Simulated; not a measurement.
## What DFT gives for BaAlH4

```xyz
12
Lattice="-0.0572 5.5052 0.0018 5.4380 -0.0572 -0.0016 2.6922 2.7218 -6.4277" Properties=species:S:1:pos:R:3 pbc="T T T"
Ba    2.7191    4.1036   -4.7448
Ba    5.4201    3.9199   -1.5601
H     6.6436    7.4897   -5.7471
H     1.9533    2.8806   -2.7493
H     3.9915    6.3351   -6.0472
H     3.4192    5.3719   -2.7999
H     0.9142    0.6030   -0.6172
H     5.7659    5.2377   -3.5837
H     4.0716    1.8929   -0.4050
H     4.9190    2.5835   -3.6023
Al    5.1635    6.6816   -4.7829
Al    2.5158    1.3677   -1.2840
```

The numbers come from plane-wave PAW DFT: PBE, no spin polarisation, 420 eV, 4×4×3 Γ-centred k points, fermi-dirac occupations (width 0.1 eV). Nothing was relaxed.

Problem. Which atom feels the largest force, and which way?

Solution. The largest is on H8: 1.69 eV/Å, components (-0.05, 0.99, -1.37). It makes 21° with the line to a nearest neighbour, Al11 at 1.97 Å, pointing towards it.

Problem. Metal or insulator?

Solution. It is a metal, with about 4.7 states/eV a cell as the mean within 0.25 eV of the Fermi level.

Problem. How is the charge shared?

Solution. Bader charges in e: Ba +1.28, Al +1.32 to +1.87, H -0.79 to -0.63. In the mean Al gives up most and H takes most.

Problem. Is the cell too large or too small?

Solution. The pressure is -3.1 GPa (compression positive), so with the atoms held at these fractions the cell would first shrink; the forces are large, so a full relaxation may end otherwise. The principal stresses -4.5, -3.5, -1.5 GPa differ, so its shape would change too.

Problem. Is it stable against the elements?

Solution. 0.04 eV an atom against the elements' usual phases (free molecules for gases, crystals otherwise, with no correction for O₂ or N₂), too near zero to call. Relaxing would lower it.

Origin: a cell with some sites substituted, so it need not be a known compound. Caveats: the k mesh is coarse if the cell is a metal; atoms or cell far from equilibrium.

The run behind this (12 atoms in its input) took 82 s of wall time on 2 threads (processor not recorded). The program was a development build.
